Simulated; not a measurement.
Method: DFT PBE, scalar-relativistic, plane waves, PAW. Settings: cutoff 420 eV, Γ-centred meshes spaced at most about 0.3 Å⁻¹, and about 0.25 Å⁻¹ or finer for metals (2π included), Gaussian smearing. Spin is collinear in cells that carry moments; the others ran without spin or lost their moments.

Each guess is relaxed in cell and atoms at zero pressure, on a coarse mesh first where it starts far from rest and then on a converged one. The steps can't lower the symmetry of the start, but it can rise. Energies are static (0 K, no zero-point motion).

Two unrelaxed guesses for Be2SO3:

A.

Space group P4/mmm (No. 123). a = 2.711 Å, b = 2.711 Å, c = 8.309 Å, α = 90.00°, β = 90.00°, γ = 90.00°
```
atom  site  symmetry       x       y       z
  Be    2g       4mm  0.0000  0.0000  0.3393
   S    1a     4/mmm  0.0000  0.0000  0.0000
   O    2h       4mm  0.5000  0.5000  0.1817
   O    1d     4/mmm  0.5000  0.5000  0.5000
```

B.

Space group P-3m1 (No. 164). a = 2.972 Å, b = 2.972 Å, c = 7.588 Å, α = 90.00°, β = 90.00°, γ = 120.00°
```
atom  site  symmetry       x       y       z
  Be    2d       3m. 0.3333  0.6667  0.1647
   S    1b      -3m. 0.0000  0.0000  0.5000
   O    2d       3m. 0.3333  0.6667  0.6650
   O    1a      -3m. 0.0000  0.0000  0.0000
```

Problem. Where do they end, and which end is lower?

Solution. B ends lower, by 164 meV/atom. A: P4/mmm at 10.2 Å³/atom → P4/mmm at 9.0 Å³/atom; B: P-3m1 at 9.7 Å³/atom → P-3m1 at 7.7 Å³/atom. Counting O or S atoms around Be (for each partner element, those within 1.25 times its shortest distance or 1.15 times the sum of covalent radii, where it is the nearest in units of that sum or under 1.3; a plus sign parts groups by distance over the sum of covalent radii), the end of A has Be 4+1 and the end of B has Be 6. End of A. Conventional cell: a = 2.465 Å, c = 8.927 Å. Be is surrounded by 4 O at 1.74 Å, 4 Be at 2.46 Å and 1 S at 2.54 Å; around S lie 4 S at 2.46 Å and 2 Be at 2.54 Å; O on a site of symmetry 4mm is surrounded by 4 Be at 1.74 Å and 1 O at 1.85 Å; 1 more site not described. End of B. Conventional cell: a = 2.635 Å, c = 7.673 Å. Be has 6 O at 1.78–1.87 Å; around S lie 6 O at 2.38 Å and 6 S at 2.64 Å; O on a site of symmetry 3m is surrounded by 3 Be at 1.78 Å and 3 S at 2.38 Å; 1 more site not described.

Ends held by symmetry can be saddle points. Neither end is the lowest form computed: that has space group P6/mmm (No. 191) and lies 118 meV/atom below the better end. No dispersion correction is applied, so the spacing and binding between layers, chains or molecules are poorly described (P-3m1), and this can change margins and order among such cells. Another magnetic order may lie lower. Some types were kept out of the candidates beforehand, so the set may lack a known form.
